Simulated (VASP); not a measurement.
PdS2, a slab with vacuum:

```xyz
3
Lattice="3.3192 0.0000 0.0000 -1.6596 2.8745 0.0000 0.0000 0.0000 32.0000" Properties=species:S:1:pos:R:3 pbc="T T T"
Pd    0.0000    0.0000   16.0000
S     0.0000    1.9163   17.4076
S     1.6596    0.9582   14.5924
```

The cell was built by a generator and needn't be a form met in nature.

Base run:

```yaml
Program: VASP 6.6.1
Functional: PBE
Dispersion: D3(BJ)
Potentials_or_basis: VASP PAW PBE potentials, release 64 (Pd, S)
Cutoff: 520 eV
k_mesh: 9 × 9 × 1
Occupations: gaussian, width 0.02 eV
Spin: no spin polarisation
```

Its results: band gap on the k mesh 0.55 eV, indirect (least direct gap 1.00 eV); largest force 0.377 eV/Å.

Q: The run is repeated on the same cell with these changes: k mesh from 9 × 9 × 1 to 6 × 6 × 1; occupations from gaussian, width 0.02 eV to gaussian, width 0.1 eV. What comes out?

A: Band gap on the k mesh 0.86 eV, indirect (least direct gap 1.12 eV); largest force 0.385 eV/Å.

A k mesh can miss the band edges.

Run times: of two timed runs behind this (PBE+D3(BJ) single point; inputs of 3 atoms), the shorter took 78 s of wall time and the longer 2.1 min, on one MPI rank of Intel Xeon Platinum 8488C (Sapphire Rapids). Launch command: `mpirun -np 1 vasp_std > vasp.out`. The hosts were shared, so the times are rough.
